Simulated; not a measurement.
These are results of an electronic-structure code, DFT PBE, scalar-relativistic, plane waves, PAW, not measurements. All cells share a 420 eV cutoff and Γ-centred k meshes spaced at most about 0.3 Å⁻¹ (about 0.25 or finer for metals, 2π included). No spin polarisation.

Temperature and zero-point effects are left out.

Two relaxed structures of GeAs5:

A. Space group P6/mmm (No. 191), hexagonal, a = 9.117 Å, c = 2.542 Å. Ge has 2 Ge at 2.54 Å; As on a site of symmetry mmm is surrounded by 4 As at 2.54–2.63 Å; As on a site of symmetry -6m2 has 5 As at 2.54–2.63 Å.

B. Space group F-43m (No. 216), cubic, a = 7.888 Å. Around Ge lie 16 As at 3.27–3.42 Å; around As on a site of symmetry -43m lie 12 As at 3.27 Å and 4 Ge at 3.42 Å; As on a site of symmetry 3m is surrounded by 6 As at 2.75–2.83 Å, 3 As at 3.27 Å and 3 Ge at 3.27 Å.

Question: Which would you expect to be lower, and how large is the difference?

Answer: They are level within the accuracy (6 meV/atom apart, with A the lower in these runs). A has space group P6/mmm (No. 191), 30.5 Å³/atom and no gap on its mesh; B has space group F-43m (No. 216), 20.5 Å³/atom and no gap. Counting As atoms around Ge (those within 1.25 times the shortest such distance or 1.15 times the sum of covalent radii, 1.27 where that leaves under three; a plus sign parts nearer from farther groups; the shortest distance is added where it exceeds 1.18 times the sum of covalent radii), A has Ge 6+18 from 4.6 Å and B has Ge 16 from 3.3 Å. A holds Ge–Ge chains (shortest 2.54 Å) and As–As bonds in all directions (shortest 2.54 Å); in B the shortest Ge–Ge distance is 5.58 Å and the shortest As–As distance is 2.75 Å, near bonding range too. Even the lower one lies +0.57 eV/atom against the reference forms of the elements (uncorrected), so neither is stable at this level. Both come from invented guesses. The lowest form computed isn't among them: it has space group P6/mmm (No. 191), 19.7 Å³/atom and lies 170 meV/atom below the best shown.

For metals, differences of a few meV/atom aren't resolved. In P6/mmm, F-43m an odd number of electrons in the primitive cell allows no gap without spin; a larger cell or a magnetic state could open one. Cells relaxed within their symmetry can be saddle points. Some types were kept out of the candidates beforehand, so the set may lack a known form.
